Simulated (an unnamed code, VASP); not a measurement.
## Cross-check of ZnAu (Au-Zn stack, (111) layers) between VASP and the unnamed code

One calculation is typed for both programs; each brings its own data sets. How far apart do they land? The cell is taken from a series of runs on this material, whose earlier steps may have relaxed, scaled, displaced or heated it; both programs get it as it stands.

Program: the unnamed code. Level of theory: plane waves, with VASP 6.6.1 beside it; PBEsol. Results are calculated unless marked as measured.

### Step 1. Starting point

The cell holds 2 atoms: 1 Au and 1 Zn. Cell: a = 2.710 Å, b = 2.710 Å, c = 28.333 Å, α = 90.0°, β = 90.0°, γ = 120.0°. It derives from ZnAu. Vacuum lies along c.

### Step 2. VASP: zone-centre phonons, PBEsol

Second derivatives magnify differences that forces hide, and they need a tight electronic threshold.

Lines of VASP's logs that name or quote its potential files are left out.

The input, INCAR:

```
SYSTEM = ZnAu
PREC = Accurate
ENCUT = 500
EDIFF = 1E-08
NELM = 120
ISMEAR = 1
SIGMA = 0.2
LREAL = .FALSE.
ALGO = Normal
GGA = PS
NBANDS = 17
LASPH = .TRUE.
LORBIT = 11
LWAVE = .FALSE.
LCHARG = .FALSE.
ISIF = 2
IBRION = 8
GGA_COMPAT = .FALSE.
NELMDL = -8
KPAR = 2
```

The input, POSCAR:

```
ZnAu
1.0
    2.7097367881      0.0000000000      0.0000000000
   -1.3548683941      2.3467008961      0.0000000000
    0.0000000000      0.0000000000     28.3331198725
Au Zn
1 1
Direct
    0.0000000000      0.0000000000      0.1914636420
    0.3333333333      0.6666666667      0.2767714151
```

The input, KPOINTS:

```
Automatic mesh
0
Gamma
6 6 1
0 0 0
```

The projector-augmented-wave data sets are Au and Zn (PBE family, release 64).

Command:

```sh
> mpirun -np 2 vasp_std
```

Numbers of over 12 decimals in the logs are rounded to 6 here.

The program printed:

```text
[banner, memory and clock lines left out]
running    2 mpi-ranks, on    1 nodes
 distrk:  each k-point on    1 cores,    2 groups
 distr:  one band on    1 cores,    1 groups

 POSCAR found type information on POSCAR AuZn
 POSCAR found :  2 types and       2 ions
|                                                                             |
|               ----> ADVICE to this user running VASP <----                  |
|                                                                             |
|     You enforced a specific xc type in the INCAR file but a different       |
|     [... a line on the potential file left out ...]
|     I HOPE YOU KNOW WHAT YOU ARE DOING!                                     |
|                                                                             |

 LDA part: xc-table for (Slater+PW92), standard interpolation
 POSCAR, INCAR and KPOINTS ok, starting setup
 FFT: planning ... GRIDC
 FFT: planning ... GRID_SOFT
 FFT: planning ... GRID
 WAVECAR not read
 entering main loop
       N       E                     dE             d eps       ncg     rms          rms(c)
DAV:   1     0.134626839359E+03    0.13463E+03   -0.87422E+03   238   0.103E+03
DAV:   2     0.341286973945E+00   -0.13429E+03   -0.12764E+03   312   0.237E+02
DAV:   3    -0.559375925291E+01   -0.59350E+01   -0.59243E+01   269   0.651E+01
DAV:   4    -0.565164425280E+01   -0.57885E-01   -0.57878E-01   295   0.647E+00
DAV:   5    -0.565274449908E+01   -0.11002E-02   -0.11002E-02   328   0.680E-01
DAV:   6    -0.565276851127E+01   -0.24012E-04   -0.24012E-04   293   0.802E-02
DAV:   7    -0.565276912499E+01   -0.61373E-06   -0.61356E-06   343   0.106E-02
DAV:   8    -0.565276914574E+01   -0.20746E-07   -0.20969E-07   261   0.133E-03    0.919E+00
DAV:   9    -0.523299535660E+01    0.41977E+00   -0.24050E+00   267   0.143E+01    0.643E+00
DAV:  10    -0.520276170055E+01    0.30234E-01   -0.59098E-01   305   0.914E+00    0.220E+00
DAV:  11    -0.518893404701E+01    0.13828E-01   -0.21803E-01   280   0.607E+00    0.823E-01
DAV:  12    -0.518620532995E+01    0.27287E-02   -0.17963E-02   308   0.238E+00    0.179E-01
DAV:  13    -0.518607900537E+01    0.12632E-03   -0.37512E-03   282   0.513E-01    0.342E-02
DAV:  14    -0.518607277234E+01    0.62330E-05   -0.30612E-04   278   0.280E-01    0.304E-02
[...]
DAV:  22    -0.518613929342E+01   -0.13718E-05   -0.21724E-08   205   0.180E-03    0.201E-04
DAV:  23    -0.518614063055E+01   -0.13371E-05   -0.47671E-08   194   0.101E-03    0.136E-04
DAV:  24    -0.518614091352E+01   -0.28297E-06   -0.42649E-09   205   0.306E-04    0.760E-05
DAV:  25    -0.518614122016E+01   -0.30664E-06   -0.79085E-09   185   0.239E-04    0.328E-05
DAV:  26    -0.518614129244E+01   -0.72278E-07   -0.78275E-10   204   0.121E-04    0.263E-05
DAV:  27    -0.518614136173E+01   -0.69298E-07   -0.13843E-09   185   0.894E-05    0.170E-05
DAV:  28    -0.518614137228E+01   -0.10543E-07   -0.32354E-11   197   0.659E-05    0.125E-05
DAV:  29    -0.518614137852E+01   -0.62423E-08   -0.40629E-11   188   0.672E-05
   1 F= -.51861414E+01 E0= -.51867683E+01  d E =0.188067E-02
 Linear response reoptimize wavefunctions to high precision
DAV:   1    -0.518614137968E+01   -0.11573E-08    0.20569E-11   180   0.208E-05
DAV:   2    -0.518614137975E+01   -0.74579E-10    0.30826E-11   163   0.949E-06
 Linear response DOF=           4
 Linear response progress:
  Degree of freedom:   1/  4
       N       E                     dE             d eps       ncg     rms          rms(c)
RMM:   1    -0.262903924451E+00   -0.26290E+00   -0.23253E-01  1223   0.322E+00
RMM:   2    -0.263133887152E+00   -0.22996E-03   -0.45974E-03  1089   0.502E-01    0.933E-02
RMM:   3    -0.262371754804E+00    0.76213E-03   -0.33225E-04  1081   0.134E-01    0.497E-02
RMM:   4    -0.261760099679E+00    0.61166E-03   -0.52365E-04  1144   0.120E-01    0.136E-02
RMM:   5    -0.261752943601E+00    0.71561E-05   -0.10113E-05  1126   0.239E-02    0.111E-02
RMM:   6    -0.261583514065E+00    0.16943E-03   -0.26692E-06  1151   0.102E-02    0.247E-03
RMM:   7    -0.261560280485E+00    0.23234E-04   -0.14090E-06  1158   0.639E-03    0.174E-03
RMM:   8    -0.261587445587E+00   -0.27165E-04   -0.29015E-07  1140   0.313E-03    0.456E-04
RMM:   9    -0.261587155578E+00    0.29001E-06   -0.13948E-08  1191   0.655E-04    0.403E-04
RMM:  10    -0.261583268981E+00    0.38866E-05   -0.56766E-09  1201   0.319E-04    0.144E-04
RMM:  11    -0.261581571289E+00    0.16977E-05   -0.31482E-09  1190   0.208E-04    0.459E-06
RMM:  12    -0.261581538502E+00    0.32787E-07   -0.41660E-08  1221   0.537E-05    0.215E-06
RMM:  13    -0.261581520050E+00    0.18452E-07   -0.75485E-09  1233   0.200E-05    0.338E-06
RMM:  14    -0.261581561974E+00   -0.41925E-07   -0.60110E-09  1070   0.126E-05    0.493E-07
RMM:  15    -0.261581571361E+00   -0.93861E-08   -0.36895E-09  1027   0.102E-05    0.701E-07
 first order change of Fermi-energy   0.16795E-03
 force on displaced ion       1 direction 1 :  -0.186  -0.000   0.000
 Linear response progress:
  Degree of freedom:   2/  4
       N       E                     dE             d eps       ncg     rms          rms(c)
RMM:   1    -0.366839173742E+00   -0.36684E+00   -0.26365E-01   438   0.340E+00
RMM:   2    -0.365515100972E+00    0.13241E-02   -0.91225E-03   374   0.715E-01    0.143E-01
RMM:   3    -0.365432459207E+00    0.82642E-04   -0.74042E-04   389   0.190E-01    0.896E-02
RMM:   4    -0.365837709936E+00   -0.40525E-03   -0.49376E-04   403   0.125E-01    0.246E-02
RMM:   5    -0.365834110333E+00    0.35996E-05   -0.42464E-05   384   0.391E-02    0.881E-03
RMM:   6    -0.365777179484E+00    0.56931E-04   -0.18562E-06   392   0.122E-02    0.391E-03
RMM:   7    -0.365746538462E+00    0.30641E-04   -0.38397E-07   393   0.574E-03    0.192E-03
RMM:   8    -0.365713218316E+00    0.33320E-04   -0.15540E-07   414   0.262E-03    0.331E-04
RMM:   9    -0.365710329964E+00    0.28884E-05   -0.16106E-08   418   0.751E-04    0.168E-04
RMM:  10    -0.365710216628E+00    0.11334E-06   -0.96703E-09   403   0.385E-04    0.102E-04
RMM:  11    -0.365709708097E+00    0.50853E-06   -0.20761E-08   433   0.325E-04    0.660E-05
RMM:  12    -0.365710456172E+00   -0.74807E-06   -0.57248E-09   418   0.135E-04    0.327E-05
RMM:  13    -0.365710946116E+00   -0.48994E-06   -0.55718E-09   438   0.109E-04    0.191E-05
RMM:  14    -0.365710997586E+00   -0.51471E-07   -0.36772E-09   417   0.995E-05    0.135E-05
RMM:  15    -0.365710879226E+00    0.11836E-06   -0.91388E-10   404   0.591E-05    0.730E-06
RMM:  16    -0.365710954806E+00   -0.75580E-07   -0.77927E-10   437   0.305E-05    0.322E-06
RMM:  17    -0.365710993507E+00   -0.38701E-07   -0.15355E-09   432   0.266E-05    0.388E-06
RMM:  18    -0.365710945270E+00    0.48237E-07   -0.79137E-09   420   0.199E-05    0.142E-06
RMM:  19    -0.365710964329E+00   -0.19059E-07   -0.42389E-09   382   0.132E-05    0.497E-07
RMM:  20    -0.365710960707E+00    0.36225E-08   -0.26880E-09   374   0.129E-05    0.258E-07
 first order change of Fermi-energy  -0.11722E+01
 force on displaced ion       1 direction 3 :   0.000   0.000  -1.978
 Linear response progress:
  Degree of freedom:   3/  4
       N       E                     dE             d eps       ncg     rms          rms(c)
RMM:   1    -0.201343862264E+00   -0.20134E+00   -0.19025E-02  1038   0.163E+00
RMM:   2    -0.201459871090E+00   -0.11601E-03   -0.42135E-04  1001   0.181E-01    0.505E-02
RMM:   3    -0.200997857868E+00    0.46201E-03   -0.27409E-05  1074   0.371E-02    0.290E-02
RMM:   4    -0.200473260901E+00    0.52460E-03   -0.35294E-05  1141   0.383E-02    0.251E-03
RMM:   5    -0.200477442671E+00   -0.41818E-05   -0.54366E-07  1204   0.432E-03    0.876E-04
RMM:   6    -0.200470838776E+00    0.66039E-05   -0.55242E-08  1242   0.125E-03    0.126E-04
RMM:   7    -0.200470307801E+00    0.53098E-06   -0.45403E-09  1234   0.278E-04    0.523E-05
RMM:   8    -0.200469720507E+00    0.58729E-06   -0.11550E-09  1244   0.113E-04    0.150E-05
RMM:   9    -0.200469651836E+00    0.68671E-07   -0.18954E-10  1241   0.416E-05    0.450E-06
RMM:  10    -0.200469681490E+00   -0.29654E-07    0.36823E-11  1247   0.188E-05    0.217E-06
RMM:  11    -0.200469691630E+00   -0.10140E-07    0.23147E-10  1109   0.103E-05    0.123E-06
RMM:  12    -0.200469686623E+00    0.50063E-08   -0.28257E-11  1020   0.768E-06    0.526E-07
 first order change of Fermi-energy   0.22050E-04
 force on displaced ion       2 direction 1 :  -0.173   0.000   0.000
 Linear response progress:
  Degree of freedom:   4/  4
       N       E                     dE             d eps       ncg     rms          rms(c)
RMM:   1    -0.234444703441E+00   -0.23444E+00   -0.16132E-02   366   0.190E+00
RMM:   2    -0.234524131944E+00   -0.79429E-04   -0.98145E-04   359   0.243E-01    0.102E-01
RMM:   3    -0.234410056779E+00    0.11408E-03   -0.59405E-05   395   0.480E-02    0.640E-02
RMM:   4    -0.234286894174E+00    0.12316E-03   -0.20269E-05   430   0.320E-02    0.862E-03
RMM:   5    -0.234287020795E+00   -0.12662E-06   -0.35929E-06   410   0.166E-02    0.251E-03
RMM:   6    -0.234291685299E+00   -0.46645E-05   -0.47861E-07   424   0.400E-03    0.105E-03
RMM:   7    -0.234295047346E+00   -0.33620E-05   -0.87121E-08   401   0.217E-03    0.405E-04
RMM:   8    -0.234296165969E+00   -0.11186E-05   -0.19337E-08   420   0.824E-04    0.276E-04
RMM:   9    -0.234298383064E+00   -0.22171E-05   -0.31470E-08   419   0.570E-04    0.151E-04
RMM:  10    -0.234300833750E+00   -0.24507E-05   -0.30445E-08   440   0.385E-04    0.112E-04
RMM:  11    -0.234302597826E+00   -0.17641E-05   -0.27876E-08   410   0.306E-04    0.515E-05
RMM:  12    -0.234302944918E+00   -0.34709E-06   -0.46785E-09   444   0.130E-04    0.317E-05
RMM:  13    -0.234302876619E+00    0.68299E-07   -0.13849E-08   447   0.147E-04    0.131E-05
RMM:  14    -0.234302856157E+00    0.20462E-07   -0.55810E-10   425   0.445E-05    0.912E-06
RMM:  15    -0.234302914769E+00   -0.58612E-07   -0.13974E-09   448   0.569E-05    0.436E-06
RMM:  16    -0.234302932967E+00   -0.18198E-07   -0.81387E-11   426   0.246E-05    0.312E-06
RMM:  17    -0.234302947095E+00   -0.14127E-07   -0.77567E-12   409   0.262E-05    0.140E-06
RMM:  18    -0.234302950316E+00   -0.32217E-08    0.14878E-10   401   0.177E-05    0.926E-07
 first order change of Fermi-energy   0.11691E+01
 force on displaced ion       2 direction 3 :  -0.000   0.000  -1.987
 Linear response finished
```

Parts of OUTCAR (step 2):

```text
ion  position               nearest neighbor table
   1  0.000  0.000  0.191-   2 2.88   2 2.88   2 2.88
   2  0.333  0.667  0.277-   1 2.88   1 2.88   1 2.88

  LATTYP: Found a hexagonal cell.
 ALAT       =     2.7097367881
 C/A-ratio  =    10.4560413384

 Subroutine GETGRP returns: Found  6 space group operations
 (whereof  6 operations were pure point group operations)

The static configuration has the point symmetry C_3v.

 Found      7 irreducible k-points:

   k-points           NKPTS =      7   k-points in BZ     NKDIM =      7   number of bands    NBANDS=     17

   dimension x,y,z NGX =    20 NGY =   20 NGZ =  210
   dimension x,y,z NGXF=    40 NGYF=   40 NGZF=  420

   ENCUT  =  500.0 eV  36.75 Ry    6.06 a.u.   4.94  4.94 51.66*2*pi/ulx,y,z

   NELECT =      23.0000    total number of electrons

 k-points in reciprocal lattice and weights: Automatic mesh
   0.00000000  0.00000000  0.00000000       0.028
   0.16666667 -0.00000000  0.00000000       0.167
   0.33333333 -0.00000000  0.00000000       0.167
   0.50000000 -0.00000000  0.00000000       0.083
   0.16666667  0.16666667  0.00000000       0.167
   0.33333333  0.16666667  0.00000000       0.333
   0.33333333  0.33333333  0.00000000       0.056

 average (electrostatic) potential at core
       1 -76.1940       2 -41.8559

  Total       -0.1677656     -0.1677656      0.1083141      0.0000000      0.0000000     -0.0000000
  in kB       -1.4918813     -1.4918813      0.9631999      0.0000000      0.0000000     -0.0000000
  external PRESSURE =      -0.6735209 kB  Pullay stress =       0.0000000 kB

  energy-cutoff  :      500.00
  volume of cell :      180.17
      direct lattice vectors                 reciprocal lattice vectors
     2.709736788  0.000000000  0.000000000     0.369039533  0.213065074  0.000000000
    -1.354868394  2.346700896  0.000000000     0.000000000  0.426130148  0.000000000
     0.000000000  0.000000000 28.333119872     0.000000000  0.000000000  0.035294384

 POSITION                                       TOTAL-FORCE (eV/Angst)
 -----------------------------------------------------------------------------------
      0.00000      0.00000      5.42476        -0.000000      0.000000     -0.049813
     -0.00000      1.56447      7.84180         0.000000      0.000000      0.049813
 -----------------------------------------------------------------------------------
    total drift:                                0.000003     -0.000001     -0.001055

 Eigenvectors and eigenvalues of the dynamical matrix
 ----------------------------------------------------

   1 f  =    3.143346 THz    19.750224 2PiTHz  104.850728 cm-1    12.999828 meV
             X         Y         Z           dx          dy          dz
      0.000000  0.000000  5.424762     0.000000    0.000000   -0.498389
     -0.000000  1.564467  7.841798    -0.000000    0.000000    0.866953

   2 f  =    0.936472 THz     5.884029 2PiTHz   31.237353 cm-1     3.872936 meV
             X         Y         Z           dx          dy          dz
      0.000000  0.000000  5.424762     0.233476   -0.456918    0.000000
     -0.000000  1.564467  7.841798    -0.390553    0.764319    0.000000

   3 f  =    0.936472 THz     5.884029 2PiTHz   31.237353 cm-1     3.872936 meV
             X         Y         Z           dx          dy          dz
      0.000000  0.000000  5.424762    -0.456918   -0.233476   -0.000000
     -0.000000  1.564467  7.841798     0.764319    0.390553    0.000000

   4 f/i=    0.003088 THz     0.019405 2PiTHz    0.103018 cm-1     0.012773 meV
             X         Y         Z           dx          dy          dz
      0.000000  0.000000  5.424762    -0.000000    0.000000    0.866953
     -0.000000  1.564467  7.841798     0.000000    0.000000    0.498389

   5 f/i=    0.015064 THz     0.094653 2PiTHz    0.502497 cm-1     0.062302 meV
             X         Y         Z           dx          dy          dz
      0.000000  0.000000  5.424762     0.765083    0.389055    0.000000
     -0.000000  1.564467  7.841798     0.457374    0.232581    0.000000

   6 f/i=    0.015064 THz     0.094653 2PiTHz    0.502497 cm-1     0.062302 meV
             X         Y         Z           dx          dy          dz
      0.000000  0.000000  5.424762     0.389055   -0.765083    0.000000
     -0.000000  1.564467  7.841798     0.232581   -0.457374    0.000000

 ELASTIC MODULI CONTR FROM IONIC RELAXATION (kBar)
 Direction    XX          YY          ZZ          XY          YZ          ZX
 --------------------------------------------------------------------------------
 XX         -82.0289    -76.2923    -87.3341      0.0000      0.5617      0.0000
 YY         -76.2923    -82.0289    -87.3341      0.0000     -0.5617     -0.0000
 ZZ         -87.3341    -87.3341    -96.3516      0.0000     -0.0000      0.0000
 XY           0.0000      0.0000      0.0000     -2.8683      0.0000     -4.5714
 YZ           0.5617     -0.5617     -0.0000      0.0000     -0.1100     -0.0000
 ZX           0.0000     -0.0000      0.0000     -4.5714     -0.0000     -7.2858
 --------------------------------------------------------------------------------
```

(Continued in part 2 of 2.)

[Lines on the potential files, build, host, timing and source positions are cut from VASP's logs without a mark.]

[Logs are printed without paths, hosts, clocks, repeated set-up lines and the standing remarks that a program may print on its own settings, such as how far it seeks lower states.]

[Hosts, paths, dates, database ids (printed as entryN), source tags and the programs' standing remarks are cut or masked in the printed files.]

[VASP runs that did not converge can be left out without a line of their own.]
